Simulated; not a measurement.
Method: r2SCAN, no spin polarisation; PAW, plane waves to 500 eV, 5×5×5 Γ-centred mesh, cold occupations (width 0.0255 eV), atoms fixed.

Computed maps in the lattice plane spanned by a (left to right, 5.61 Å, 17 points from zero) and c (bottom to top, 5.87 Å, 18 points from zero), 100° apart, at height 0.755 along b. The fields are smooth PAW ones with compensation charges, not the true ones near nuclei.

Valence density. Digits on a logarithmic scale: 0 up to 0.03 e/Å³, each further digit a factor of 1.6, 9 from 1.3 e/Å³ up:
```
21124799997544443
21124689976554433
43223567665555544
65322344445566667
96422233445556789
97422345555556899
96422467776445799
75323589997545688
43124799997534555
21124799997543443
21124689976544433
43223567665555444
75323345444555667
97432333444555799
97532345555446899
97422467776445899
75323589997545788
43124799997544566
```

ELF. Ten even steps from '0' (0.01) to '9' (0.86):
```
00006993598311111
00004898995221100
32001578752222112
76200122211222257
98400000011221599
99500013432112799
98300378985102799
96102799898202799
52005993299301467
00006993498310111
00004898995211100
32001578752222113
86200122211221268
98400000011212699
99500013432113898
98400378985103899
96102799898202799
52005994299301477
```

Task: The cell is PbNO. Which atoms lie within 0.2 Å of this plane, and where (fractions of a and c)?

Result: N at (0.44, 0.48), N at (0.44, 0.98). The whole cell:
```
O N Pb
1.0
     5.61447    0.00000    0.00000
     0.00000    5.68564    0.00000
    -1.04188    0.00000    5.77314
O N Pb
4 4 4
Direct
  0.06360 0.32440 0.34760
  0.93640 0.82440 0.15240
  0.93640 0.67560 0.65240
  0.06360 0.17560 0.84760
  0.44020 0.75460 0.47820
  0.55980 0.25460 0.02180
  0.55980 0.24540 0.52180
  0.44020 0.74540 0.97820
  0.29110 0.04720 0.21510
  0.70890 0.54720 0.28490
  0.70890 0.95280 0.78490
  0.29110 0.45280 0.71510
```

Origin: a known structure type with other elements, at an estimated volume, so it need not be a known compound. Caveats: many states at the Fermi level without spin polarisation, so a magnetic state may lie lower; atoms or cell far from equilibrium.

Cost: the run behind this (12 atoms in its input) took 2.1 min on one thread (processor not recorded). The program was a development build.
